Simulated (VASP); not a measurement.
**MoSe2: single point with PBE**

Crystal: MoSe2.

```xyz
3
Lattice="0.0000 3.0941 3.0941 3.0941 0.0000 3.0941 3.0941 3.0941 0.0000" Properties=species:S:1:pos:R:3 pbc="T T T"
Mo    0.0000    0.0000    0.0000
Se    1.5470    1.5470    1.5470
Se    4.6411    4.6411    4.6411
```

The cell was built by a generator and needn't be a form met in nature.

```json
{
  "Program": "VASP 6.6.1",
  "Task": "single point",
  "Functional": "PBE",
  "Potentials or basis": "VASP PAW PBE potentials, release 64 (Mo_sv, Se)",
  "Cutoff": "520 eV",
  "k mesh": "6 × 6 × 6",
  "Occupations": "fermi-dirac, width 0.02 eV",
  "Spin": "no spin polarisation",
  "Dipole correction": "no",
  "Further INCAR settings": "ALGO = Normal; EDIFF = 1e-06; NBANDS = 20"
}
```

| Quantity | Value |
| --- | --- |
| Pressure | 1.1 GPa |
| Band gap on the k mesh | none (metal or under the smearing width) |

Levels at points of the mesh, in eV from the Fermi level:
```tsv
k point	band 9	band 10	band 11	band 12	band 13	band 14	band 15	band 16	band 17	band 18
(0.00, 0.00, 0.00)	-5.46	-0.76	-0.76	-0.16	-0.16	-0.16	3.78	3.78	3.78	4.79
(0.50, 0.00, 0.00)	-3.57	-2.81	-2.67	-2.67	-0.40	-0.40	1.24	3.63	3.63	6.94
(0.50, 0.50, 0.00)	-4.79	-2.09	-2.09	-0.62	-0.01	1.29	1.51	3.56	3.56	5.15
```

It took 16 s on 1 thread of Intel(R) Xeon(R) Platinum 8488C (Sapphire Rapids), with other jobs on the host, peak memory 0.2 GiB.
